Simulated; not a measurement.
All numbers below come from DFT PBE, scalar-relativistic, plane waves, PAW. Settings: cutoff 420 eV, Γ-centred meshes spaced at most about 0.3 Å⁻¹, and about 0.25 Å⁻¹ or finer for metals (2π included), Gaussian smearing. No spin polarisation in the final relaxations.

These are static total energies at zero pressure.

Two relaxed structures of SnPb3Se4:

A.

```
CELL_PARAMETERS angstrom
6.18210 0.00000 0.00000
0.00000 6.18210 0.00000
0.00000 0.00000 6.18210
ATOMIC_POSITIONS crystal
Sn 0.00000 0.00000 0.00000
Pb 0.50000 0.00000 0.50000
Pb 0.00000 0.50000 0.50000
Pb 0.50000 0.50000 0.00000
Se 0.50000 0.50000 0.50000
Se 0.00000 0.50000 0.00000
Se 0.50000 0.00000 0.00000
Se 0.00000 0.00000 0.50000
```

B.

```
CELL_PARAMETERS angstrom
-3.09089 3.09089 6.18129
3.09089 -3.09089 6.18129
3.09089 3.09089 -6.18129
ATOMIC_POSITIONS crystal
Sn 0.00000 0.00000 0.00000
Pb 0.75000 0.25000 0.50000
Pb 0.25000 0.75000 0.50000
Pb 0.50000 0.50000 0.00000
Se 0.50000 0.00000 0.50000
Se 0.00000 0.50000 0.50000
Se 0.24610 0.24610 0.00000
Se 0.75390 0.75390 0.00000
```

Question: Which placement of the atoms is lower in energy, and by how much?

Answer: They are level within the accuracy (under 1 meV/atom apart). The two share one framework of sites and differ in which element sits where. A has Sn and Pb ordered on rock salt sites, space group Pm-3m (No. 221), 29.5 Å³/atom and no gap on its mesh; B has Sn and Pb ordered on rock salt sites, space group I4/mmm (No. 139), 29.5 Å³/atom and no gap. Counting Se atoms around Pb and Sn (those within 1.25 times the shortest such distance or 1.15 times the sum of covalent radii; the shortest distance is added where it is long for a bond), A has Sn 6 from 3.1 Å, Pb 6 and B has Sn 6, Pb 6. In A, around Sn lie 6 Se at 3.09 Å; around Pb lie 6 Se at 3.09 Å; Se on a site of symmetry m-3m is surrounded by 6 Pb at 3.09 Å; 1 more site not described. In B, Sn has 6 Se at 3.04–3.09 Å; Pb on a site of symmetry -4m2 is surrounded by 6 Se at 3.09 Å; around Se on a site of symmetry mmm lie 4 Pb at 3.09 Å and 2 Sn at 3.09 Å; 2 more sites not described. Both come from invented guesses.

These runs have no spin–orbit coupling, which can matter for Pb. The zero gap of Pm-3m may come from the functional, which often closes small gaps. Cells relaxed within their symmetry can be saddle points.

Of two of the runs behind this (PBE cell relaxation; inputs of 8 atoms), the shorter took 62 s of wall time and the longer 5.6 min, on one thread of Intel Xeon 6975P-C (Granite Rapids). Launch command: `dft run input.yaml --threads 1 --pin off --max-ram 2560MiB --backend cpu --events-out ev --progress --plain --runs-dir out`. The hosts were shared, and the program was a development build.
